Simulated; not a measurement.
The elements of this relaxed trial crystal are hidden behind letters.

```
lattice vectors (Å)
   2.8524    0.0000    0.0000
   0.0000    2.8524    0.0000
   0.0000    0.0000    8.8099
fractional positions
X 0.0000 0.0000 0.6637
X 0.0000 0.0000 0.0000
X 0.0000 0.0000 0.3363
Z 0.5000 0.5000 0.5000
Q 0.5000 0.5000 0.8312
Q 0.5000 0.5000 0.1688
```

All numbers below come from an electronic-structure code, DFT PBE, scalar-relativistic, plane waves, PAW. Cutoff 420 eV, Γ-centred 14×14×4 mesh (6-atom cell), Gaussian smearing of 0.10 eV, collinear spin.

* Space group: P4/mmm (No. 123)
* Conventional cell: a = 2.852 Å, c = 8.810 Å
* Volume per atom: 11.95 Å³
* Density: 5.96 g/cm³
* Energy over the elements: −0.62 eV/atom
* Gap on the 14×14×4 mesh of the 6-atom cell: 0 eV (a metal)
* Net moment per atom: 0.00 μB

Energies are uncorrected and count from the elements' standard states at the same level.

Task: X is a p-block element of period 3, Z is a d-block element of period 4 and Q is a d-block element of period 4. Which elements are they?

Result: X = Al, Z = Co, Q = Ni, so the formula is Al3CoNi2. Density times volume gives a mean mass of 5.96 × 11.95/1.6605 = 42.9 u per atom, and this set has 42.9 u. Around Al on a site of symmetry 4mm lie 4 Co at 2.48 Å, 4 Ni at 2.50 Å and 6 Al at 2.85–2.96 Å; Co is surrounded by 8 Al at 2.48 Å, 4 Co at 2.85 Å and 2 Ni at 2.92 Å; Ni has 8 Al at 2.50–2.51 Å, 5 Ni at 2.85–2.97 Å and 1 Co at 2.92 Å; 1 more site not described. Other sets within the hints have nearly the same mass, so mass alone doesn't settle it; this one was computed.

Symmetry constrained the relaxation, so the result can be a saddle point.

Wall-clock times with 6 atoms in the input, where recorded: PBE single point, 8.5 s; PBE cell relaxation (2 runs), 46 s to 2.6 min each. They ran on one thread of Intel Xeon 6975P-C (Granite Rapids). Launch command: `dft run input.yaml --threads 1 --pin off --max-ram 2560MiB --backend cpu --events-out ev --progress --plain --runs-dir out`. The times give a sense of scale, and aren't a controlled comparison. The hosts were shared with other jobs. The program was a development build.
